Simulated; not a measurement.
A relaxation computed with an electronic-structure code, from input to last step.

```yaml
crystal:
  lattice:
    - [4.2075260914, 0.0, 0.0]
    - [-2.1037630457, 3.6438244822, 0.0]
    - [0.0, 0.0, 7.3506519744]
  atoms:
    - { symbol: Zn, position: [0.0, 0.0, 0.25] }
    - { symbol: Zn, position: [0.0, 0.0, 0.75] }
    - { symbol: Zn, position: [0.3333333333, 0.6666666667, 0.5833] }
    - { symbol: Zn, position: [0.6666666667, 0.3333333333, 0.0833] }
    - { symbol: Zn, position: [0.3333333333, 0.6666666667, 0.9167] }
    - { symbol: Zn, position: [0.6666666667, 0.3333333333, 0.4167] }
    - { symbol: B, position: [0.3333333333, 0.6666666667, 0.25] }
    - { symbol: B, position: [0.6666666667, 0.3333333333, 0.75] }
basis:
  ecutwfc: 420
kpoints:
  mp_grid: { grid: [6, 6, 4] }
hamiltonian:
  xc: pbe
scf:
  occupations: { method: gaussian, width: 0.1 }
  lower_state_search: "off"
output:
  forces: true
  stress: true
  eigenvalues: true
relax:
  adjacent_minimum: "off"
  f_tol: 0.04
  max_steps: 70
  cell: { stress_tol: 0.4 }
```

```bash
dft run input.yaml --threads 1 --pin off --max-ram 2560MiB --backend cpu --events-out ev --progress --plain --runs-dir out
```

The calculation used an electronic-structure code, DFT PBE, scalar-relativistic, plane waves, PAW.

Of 7 frames 7 are shown, positions in Å and forces in eV/Å; the SCF threshold varies from step to step. Steps run on the plane waves of an earlier cell, with a Pulay correction in the pressure. The basis is chosen afresh for the last frame, the zero of the energies, and at times for earlier ones too; energy and pressure step there, also at an unchanged geometry. The mark taken_back stands on steps that the optimiser undid.

```xyz
8
Lattice="4.2075 0.0000 0.0000 -2.1038 3.6438 0.0000 0.0000 0.0000 7.3507" Properties=species:S:1:pos:R:3:forces:R:3 pbc="T T T" step=1 free_energy_over_end_meV_per_atom=72.53 pressure_GPa=-5.28
Zn    0.0000    0.0000    1.8377    0.0000    0.0000    0.0000
Zn    0.0000    0.0000    5.5130    0.0000    0.0000    0.0000
Zn    0.0000    2.4292    4.2876    0.0000    0.0000   -0.9177
Zn    2.1038    1.2146    0.6123    0.0000    0.0000   -0.9177
Zn    0.0000    2.4292    6.7383    0.0000    0.0000    0.9177
Zn    2.1038    1.2146    3.0630    0.0000    0.0000    0.9177
B     0.0000    2.4292    1.8377    0.0000    0.0000    0.0000
B     2.1038    1.2146    5.5130    0.0000    0.0000    0.0000
8
Lattice="4.1318 0.0000 0.0000 -2.0659 3.5783 0.0000 0.0000 0.0000 7.1435" Properties=species:S:1:pos:R:3:forces:R:3 pbc="T T T" step=2 free_energy_over_end_meV_per_atom=31.73 pressure_GPa=-1.08
Zn    0.0000    0.0000    1.7859    0.0000    0.0000    0.0000
Zn    0.0000    0.0000    5.3576    0.0000    0.0000    0.0000
Zn    0.0000    2.3855    4.1126    0.0000    0.0000   -0.5401
Zn    2.0659    1.1928    0.5409    0.0000    0.0000   -0.5401
Zn    0.0000    2.3855    6.6026    0.0000    0.0000    0.5401
Zn    2.0659    1.1928    3.0309    0.0000    0.0000    0.5401
B     0.0000    2.3855    1.7859    0.0000    0.0000    0.0000
B     2.0659    1.1928    5.3576    0.0000    0.0000    0.0000
8
Lattice="4.1567 0.0000 0.0000 -2.0783 3.5998 0.0000 0.0000 0.0000 6.7976" Properties=species:S:1:pos:R:3:forces:R:3 pbc="T T T" step=3 free_energy_over_end_meV_per_atom=11.39 pressure_GPa=3.40
Zn    0.0000    0.0000    1.6994    0.0000    0.0000    0.0000
Zn    0.0000    0.0000    5.0982    0.0000    0.0000    0.0000
Zn    0.0000    2.3998    3.8375    0.0000    0.0000    0.2909
Zn    2.0783    1.1999    0.4387    0.0000    0.0000    0.2909
Zn    0.0000    2.3998    6.3590    0.0000    0.0000   -0.2909
Zn    2.0783    1.1999    2.9601    0.0000    0.0000   -0.2909
B     0.0000    2.3998    1.6994    0.0000    0.0000    0.0000
B     2.0783    1.1999    5.0982    0.0000    0.0000    0.0000
8
Lattice="4.2293 0.0000 0.0000 -2.1147 3.6627 0.0000 0.0000 0.0000 6.6703" Properties=species:S:1:pos:R:3:forces:R:3 pbc="T T T" step=4 free_energy_over_end_meV_per_atom=2.71 pressure_GPa=2.67
Zn    0.0000    0.0000    1.6676    0.0000    0.0000    0.0000
Zn    0.0000    0.0000    5.0027    0.0000    0.0000    0.0000
Zn    0.0000    2.4418    3.7693    0.0000    0.0000    0.2382
Zn    2.1147    1.2209    0.4341    0.0000    0.0000    0.2382
Zn    0.0000    2.4418    6.2362    0.0000    0.0000   -0.2382
Zn    2.1147    1.2209    2.9010    0.0000    0.0000   -0.2382
B     0.0000    2.4418    1.6676    0.0000    0.0000    0.0000
B     2.1147    1.2209    5.0027    0.0000    0.0000    0.0000
8
Lattice="4.2895 0.0000 0.0000 -2.1448 3.7149 0.0000 0.0000 0.0000 6.8242" Properties=species:S:1:pos:R:3:forces:R:3 pbc="T T T" step=5 free_energy_over_end_meV_per_atom=8.98 pressure_GPa=-2.42 taken_back
Zn    0.0000    0.0000    1.7060    0.0000    0.0000    0.0000
Zn    0.0000    0.0000    5.1181    0.0000    0.0000    0.0000
Zn    0.0000    2.4766    3.9135    0.0000    0.0000   -0.5532
Zn    2.1448    1.2383    0.5014    0.0000    0.0000   -0.5532
Zn    0.0000    2.4766    6.3228    0.0000    0.0000    0.5532
Zn    2.1448    1.2383    2.9107    0.0000    0.0000    0.5532
B     0.0000    2.4766    1.7060    0.0000    0.0000    0.0000
B     2.1448    1.2383    5.1181    0.0000    0.0000    0.0000
8
Lattice="4.2705 0.0000 0.0000 -2.1352 3.6983 0.0000 0.0000 0.0000 6.7177" Properties=species:S:1:pos:R:3:forces:R:3 pbc="T T T" step=6 free_energy_over_end_meV_per_atom=-0.53 pressure_GPa=0.04
Zn    0.0000    0.0000    1.6794    0.0000    0.0000    0.0000
Zn    0.0000    0.0000    5.0383    0.0000    0.0000    0.0000
Zn    0.0000    2.4656    3.8088    0.0000    0.0000    0.0237
Zn    2.1352    1.2328    0.4499    0.0000    0.0000    0.0237
Zn    0.0000    2.4656    6.2678    0.0000    0.0000   -0.0237
Zn    2.1352    1.2328    2.9090    0.0000    0.0000   -0.0237
B     0.0000    2.4656    1.6794    0.0000    0.0000    0.0000
B     2.1352    1.2328    5.0383    0.0000    0.0000    0.0000
8
Lattice="4.2705 0.0000 0.0000 -2.1352 3.6983 0.0000 0.0000 0.0000 6.7177" Properties=species:S:1:pos:R:3:forces:R:3 pbc="T T T" step=7 free_energy_over_end_meV_per_atom=0.00 pressure_GPa=0.02
Zn    0.0000    0.0000    1.6794    0.0000    0.0000    0.0000
Zn    0.0000    0.0000    5.0383    0.0000    0.0000    0.0000
Zn    0.0000    2.4656    3.8088    0.0000    0.0000    0.0232
Zn    2.1352    1.2328    0.4499    0.0000    0.0000    0.0232
Zn    0.0000    2.4656    6.2678    0.0000    0.0000   -0.0232
Zn    2.1352    1.2328    2.9090    0.0000    0.0000   -0.0232
B     0.0000    2.4656    1.6794    0.0000    0.0000    0.0000
B     2.1352    1.2328    5.0383    0.0000    0.0000    0.0000
```

The start puts this composition into another compound's structure type, which needn't suit it. At the end the space group is P6_3/mmc (tolerance 0.05 Å).

It took 74 s on 1 thread of Arm Neoverse V1, with other jobs on the host, peak memory 0.41 GiB.

The k mesh is coarse.